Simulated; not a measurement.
Which arrangement of a defect in chalcopyrite CuGaSe2 is lowest?

Calculated with an electronic-structure code (density functional theory, PAW, plane waves); no spin–orbit coupling unless a column names it. Supercell Cu16Ga16ZnSe32, charge +2, a = 11.140 Å, b = 11.140 Å, c = 11.071 Å, α = 90.00°, β = 90.00°, γ = 90.00°, the single k point (¼, ¼, ¼) without its symmetry partners. All starts hold the same atoms, so total energies compare directly. Each was relaxed with PBEsol in a fixed cell; other functionals are single points on PBEsol atoms.

Starts (places in fractions of the cell):
- start 1: Zn started on a Ga site and Ga started in the widest void, 2.41 Å apart on the ideal sites at (0.500, 0.500, 0.500; 0.625, 0.375, 0.625)
- start 2: Zn started midway between two neighbours at (0.565, 0.562, 0.562)
- start 3: Zn started on a Cu site and Cu started in the widest void, 2.41 Å apart on the ideal sites at (0.500, 0.250, 0.250; 0.375, 0.125, 0.125)
- start 4: an added Zn started as a split pair with a Ga atom at (0.500, 0.500, 0.500)
- start 5: Zn started at a second open point at (0.500, 0.500, 0.746)
- start 6: Zn started in the widest void at (0.625, 0.375, 0.625)
- start 7: an added Zn started as a split pair with a Cu atom at (0.500, 0.250, 0.250)
- start 8: an added Zn started as a split pair with a Se atom at (0.629, 0.625, 0.625)

Question: Which start is likely to end lowest, and by about how much?

Answer: PBEsol: start 7, by 0.27 eV over the next; HSE06: start 7, by 0.34 eV over the next.

| start | PBEsol energy above the lowest (eV) | HSE06 energy above the lowest (eV) | moment (μB; PBEsol, HSE06) | nearest atoms at the end (Å) |
| --- | --- | --- | --- | --- |
| start 1 | 0.72 | 1.33 | 0.0; 0 (no spin) | Se 2.30, Se 2.48, Se 2.49, Ga 2.62 |
| start 2 | 0.78 | 1.34 | 0.0; 0 (no spin) | Se 2.29, Se 2.46, Se 2.46, Ga 2.69 |
| start 3 | 0.27 | 0.37 | 0 (no spin) | Se 2.37, Se 2.46, Cu 2.50, Se 2.52 |
| start 4 | 0.83 | 1.36 | 0 (no spin) | Se 2.36, Se 2.54, Se 2.56, Cu 2.56 |
| start 5 | 0.47 | 0.66 | 0 (no spin) | Se 2.49, Se 2.50, Se 2.50, Se 2.53 |
| start 6 | 0.49 | 0.78 | 0 (no spin) | Cu 2.38, Cu 2.40, Ga 2.70, Ga 2.70 |
| start 7 | 0.00 | 0.00 | 0 (no spin) | Se 2.43, Se 2.44, Se 2.47, Se 2.48 |
| start 8 | 0.28 | 0.34 | 0 (no spin) | Se 2.36, Cu 2.48, Se 2.49, Se 2.51 |

The functionals agree on the lowest. By HSE06 the Boltzmann weight of the second against the lowest is about 0.02 at 1000 K, before site counts and vibrations. In start 7, start 8 an atom moved over 1.2 Å, so the end is another structure than the start's name says. PBEsol nearly closes this host's gap, so charges may not sit on the defect. Start 3, start 4, start 5, start 6, start 7, start 8 ran without spin and the others with it, so the order mixes two treatments.

Nearest atoms count from the first placed atom, else from the first vacant site. Each end is a point of small forces, not tested as a minimum, and a lower structure may exist that no start reached.

Wall-clock times with 65 atoms in the input: PBEsol relaxation (8 runs), 7.2 to 27 s each; HSE06 single point (8 runs), 49 to 53 s each. They ran on one NVIDIA GB200 GPU, with 8 threads of Arm Neoverse V2. Launch command: `dft run in.yaml --threads 8 --pin off --max-ram 118750MiB --runs-dir r --events-out ev --progress --plain --backend cuda --devices 0, --max-vram 170GiB`. This isn't a like-for-like benchmark. The machines were shared, and the program was a development build.
